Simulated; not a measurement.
# B started on a Ag site and B started on a Ag site, 9.83 Å apart on the ideal sites in rocksalt AgBr, 64 atoms, charge 0

All numbers come from an electronic-structure code (PAW, plane waves, no spin–orbit coupling) at the single k point (¼, ¼, ¼) without its symmetry partners. The atoms were relaxed with PBEsol in a fixed cell; other functionals are single points on those atoms unless said otherwise. The valence top and gap of the host come from the perfect supercell at Γ, which can miss a band edge that doesn't fold there, PBEsol gap 0.49 eV, HSE06 gap 2.02 eV.

Cell: a = 11.350 Å, b = 11.350 Å, c = 11.350 Å, α = 90.00°, β = 90.00°, γ = 90.00°.

Nearest atoms after relaxation, from the placed atom (for vacancies from the middle of the vacant sites): Br at 2.49 Å, Br at 2.49 Å, Br at 2.51 Å, Br at 3.14 Å, Br at 3.16 Å, Br at 3.16 Å.

Chemical potentials μ are those of reference phases of the elements at zero temperature by the same functional (the usual solids, diamond for C, grey Sn, and the molecules H2, N2, O2, F2, Cl2, Br2 and S8).

```csv
functional,E(defect) − E(host) − Σ nμ + q·E_VBM (eV),monopole (eV),alignment (eV),formation energy at E_F = VBM (eV),moment (μB),"wall time, shared host"
PBEsol,7.52,0.00,0.00,7.52,0 (no spin),17 s on NVIDIA GB300 (relaxation)
```

Task: Estimate the formation energy and moment that HSE06 gives on these atoms.

Result: 8.63 eV at E_F = VBM, moment 0 (no spin).

HSE06 one-electron levels near the gap (the ten most localised at most), from the host's valence top:

```tsv
level (eV)	spin	filling	atoms sharing it	element of the atom with most weight
-0.26	both	2.00	43.9	spread
-0.10	both	2.00	14.8	B
0.20	both	2.00	13.1	B
```

All elements are taken at their own reference at once; growth conditions shift these energies, within the limits that competing phases set.

One k point and a cell of this size can leave errors of several tenths of an eV in such numbers.
